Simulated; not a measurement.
SnO2 (P4_2/mnm) at 3 levels of theory

One geometry, relaxed with PBE; plane waves with PAW potentials, scalar-relativistic. No spin polarisation. Gaps are the least over mesh and band path; pressure is positive in compression, and isn't given for hybrids.

```cif
data_structure
_symmetry_space_group_name_H-M 'P4_2/mnm'
_symmetry_Int_Tables_number 136
_cell_length_a 4.8273
_cell_length_b 4.8273
_cell_length_c 3.2380
_cell_angle_alpha 90.000
_cell_angle_beta 90.000
_cell_angle_gamma 90.000
_cell_volume 75.46
loop_
_atom_site_label
_atom_site_type_symbol
_atom_site_symmetry_multiplicity
_atom_site_Wyckoff_symbol
_atom_site_fract_x
_atom_site_fract_y
_atom_site_fract_z
_atom_site_occupancy
Sn1 Sn 2 a 0.50000 0.50000 0.50000 1
O1 O 4 g 0.19347 0.19347 0.50000 1
```

| level | cutoff (eV) | k mesh | gap (eV) | pressure (GPa) |
| --- | --- | --- | --- | --- |
| PBE | 420 | 6×6×8 | 0.68 | 0.0 |

Problem. What comes out on the same cell with r2SCAN, HSE06?

Solution.
| level | cutoff (eV) | k mesh | gap (eV) | pressure (GPa) |
| --- | --- | --- | --- | --- |
| r2SCAN | 500 | 6×6×8 | 1.33 | -7.6 |
| HSE06 | 420 | 4×4×6 | 2.38 | - |

The cell was reached from a generator's guess, though it ends in a space group that the part of the Crystallography Open Database at hand lists for this formula.

Wall time of the runs with 6 atoms in the input, where recorded: PBE cell relaxation (2 runs), 18 to 22 s each; PBE single point, 79 s; r2SCAN single point, 1.7 min; HSE06 single point, 15 min. They ran on one thread of Arm Neoverse V1. This isn't a like-for-like benchmark. The hosts were shared, and the program was a development build.
